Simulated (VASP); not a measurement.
# PbO₂: equation of state

PbO₂, P4_2/mnm (no. 136), 6 atoms in the cell. RevPBE; PAW potentials Pb_d, O (PBE set).

What the run is for: equation of state; Volumes (times the given one): 0.91, 0.94, 0.97, 1, 1.03, 1.06, 1.09.

## Input

INCAR:
```
GGA = RE
ISMEAR = 0
SIGMA = 0.03
LWAVE = False
LCHARG = False
ISIF = 2
NSW = 0
PREC = Accurate
LASPH = True
LREAL = False
ALGO = Normal
EDIFF = 1E-7
NELM = 120
GGA_COMPAT = False
ENCUT = 840
EFERMI = MIDGAP
KPAR = 8
```

KPOINTS:
```
Automatic mesh
0
Gamma
  7 7 10
  0 0 0
```

POSCAR.step1:
```
PbO2
1.0
    4.8403763931      0.0000000000      0.0000000000
    0.0000000000      4.8403763931      0.0000000000
    0.0000000000      0.0000000000      3.3034995676
Pb O
2 4
Direct
    0.5000000000      0.5000000000      0.5000000000
    0.0000000000      0.0000000000      0.0000000000
    0.6925710400      0.6925710400      0.0000000000
    0.8074289600      0.1925710400      0.5000000000
    0.1925710400      0.8074289600      0.5000000000
    0.3074289600      0.3074289600      0.0000000000
```

POSCAR.step2:
```
PbO2
1.0
    4.8929933022      0.0000000000      0.0000000000
    0.0000000000      4.8929933022      0.0000000000
    0.0000000000      0.0000000000      3.3394099850
Pb O
2 4
Direct
    0.5000000000      0.5000000000      0.5000000000
    0.0000000000      0.0000000000      0.0000000000
    0.6925710400      0.6925710400      0.0000000000
    0.8074289600      0.1925710400      0.5000000000
    0.1925710400      0.8074289600      0.5000000000
    0.3074289600      0.3074289600      0.0000000000
```

POSCAR.step3:
```
PbO2
1.0
    4.9445022801      0.0000000000      0.0000000000
    0.0000000000      4.9445022801      0.0000000000
    0.0000000000      0.0000000000      3.3745642524
Pb O
2 4
Direct
    0.5000000000      0.5000000000      0.5000000000
    0.0000000000      0.0000000000      0.0000000000
    0.6925710400      0.6925710400      0.0000000000
    0.8074289600      0.1925710400      0.5000000000
    0.1925710400      0.8074289600      0.5000000000
    0.3074289600      0.3074289600      0.0000000000
```

POSCAR.step4:
```
PbO2
1.0
    4.9949598700      0.0000000000      0.0000000000
    0.0000000000      4.9949598700      0.0000000000
    0.0000000000      0.0000000000      3.4090009600
Pb O
2 4
Direct
    0.5000000000      0.5000000000      0.5000000000
    0.0000000000      0.0000000000      0.0000000000
    0.6925710400      0.6925710400      0.0000000000
    0.8074289600      0.1925710400      0.5000000000
    0.1925710400      0.8074289600      0.5000000000
    0.3074289600      0.3074289600      0.0000000000
```

POSCAR.step5:
```
PbO2
1.0
    5.0444181347      0.0000000000      0.0000000000
    0.0000000000      5.0444181347      0.0000000000
    0.0000000000      0.0000000000      3.4427556400
Pb O
2 4
Direct
    0.5000000000      0.5000000000      0.5000000000
    0.0000000000      0.0000000000      0.0000000000
    0.6925710400      0.6925710400      0.0000000000
    0.8074289600      0.1925710400      0.5000000000
    0.1925710400      0.8074289600      0.5000000000
    0.3074289600      0.3074289600      0.0000000000
```

POSCAR.step6:
```
PbO2
1.0
    5.0929251309      0.0000000000      0.0000000000
    0.0000000000      5.0929251309      0.0000000000
    0.0000000000      0.0000000000      3.4758610905
Pb O
2 4
Direct
    0.5000000000      0.5000000000      0.5000000000
    0.0000000000      0.0000000000      0.0000000000
    0.6925710400      0.6925710400      0.0000000000
    0.8074289600      0.1925710400      0.5000000000
    0.1925710400      0.8074289600      0.5000000000
    0.3074289600      0.3074289600      0.0000000000
```

POSCAR.step7:
```
PbO2
1.0
    5.1405253210      0.0000000000      0.0000000000
    0.0000000000      5.1405253210      0.0000000000
    0.0000000000      0.0000000000      3.5083476565
Pb O
2 4
Direct
    0.5000000000      0.5000000000      0.5000000000
    0.0000000000      0.0000000000      0.0000000000
    0.6925710400      0.6925710400      0.0000000000
    0.8074289600      0.1925710400      0.5000000000
    0.1925710400      0.8074289600      0.5000000000
    0.3074289600      0.3074289600      0.0000000000
```

Commands (each step's output is kept before the next begins):
```
cat potpaw_PBE.64/Pb_d/POTCAR potpaw_PBE.64/O/POTCAR > POTCAR
cp POSCAR.step1 POSCAR
mpirun -np 8 vasp_std > vasp.out
cp POSCAR.step2 POSCAR
mpirun -np 8 vasp_std > vasp.out
cp POSCAR.step3 POSCAR
mpirun -np 8 vasp_std > vasp.out
cp POSCAR.step4 POSCAR
mpirun -np 8 vasp_std > vasp.out
cp POSCAR.step5 POSCAR
mpirun -np 8 vasp_std > vasp.out
cp POSCAR.step6 POSCAR
mpirun -np 8 vasp_std > vasp.out
cp POSCAR.step7 POSCAR
mpirun -np 8 vasp_std > vasp.out
```

## Result

- Equilibrium volume (A^3/atom): 15.146
- Bulk modulus (GPa): 111.1
- Pressure derivative of the modulus: 5.2
- Volume at zero printed pressure (A^3/atom): 15.141

Energy over volume:

| Volume (A^3/atom) | Energy (eV/atom) | Pressure (GPa) |
|---|---|---|
| 12.8997 | -4.82199 | 27.04 |
| 13.3250 | -4.88403 | 19.77 |
| 13.7503 | -4.92839 | 13.71 |
| 14.1755 | -4.95808 | 8.68 |
| 14.6008 | -4.97554 | 4.42 |
| 15.0261 | -4.98253 | 0.82 |
| 15.4513 | -4.98078 | -2.14 |

Limits: Every volume keeps the cell's shape and the atoms' fractional positions, so the modulus is that of a clamped cell, stiffer than the relaxed one, above all in layered crystals.

VASP 6.6.1 took 235 s on 8 cores (Intel Xeon 6975P-C (Granite Rapids)), a shared host.
